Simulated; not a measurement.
Na$_{2}$S, a known structure type with other elements, at an estimated volume

```
CELL_PARAMETERS angstrom
0.00000 2.97636 2.97636
2.97636 0.00000 2.97636
2.97636 2.97636 0.00000
ATOMIC_POSITIONS crystal
S 0.00000 0.00000 0.00000
Na 0.25000 0.25000 0.25000
Na 0.75000 0.75000 0.75000
```

Level: r2SCAN, no spin polarisation; 500 eV; 7×7×7 Γ-centred mesh; methfessel-paxton occupations (width 0.0187 eV); the program, fixed geometry.

(1) Are the atoms at rest?

(2) Is there a gap, and of what kind?

(3) What is the formation energy?

(4) What does the stress say?

(5) Give the Bader charges.

Origin: a known structure type with other elements, at an estimated volume, so it need not be a known compound.

## Answers

(1) The forces vanish by the symmetry of the sites.

(2) The gap is 4.17 eV, direct at the points sampled.

(3) -1.08 eV an atom against the elements' usual phases (free molecules for gases, crystals otherwise, with no correction for O₂ or N₂), so it is bound against them; other compounds may still compete. Relaxing would lower it.

(4) The pressure is 14.8 GPa (compression positive), so with the atoms held at these fractions the cell would first expand.

(5) Bader charges in e: Na +0.80, S -1.60. In the mean Na gives up most and S takes most.

Timing: the run behind this (3 atoms in its input) took 23 s on one thread (processor not recorded). The program was a development build.
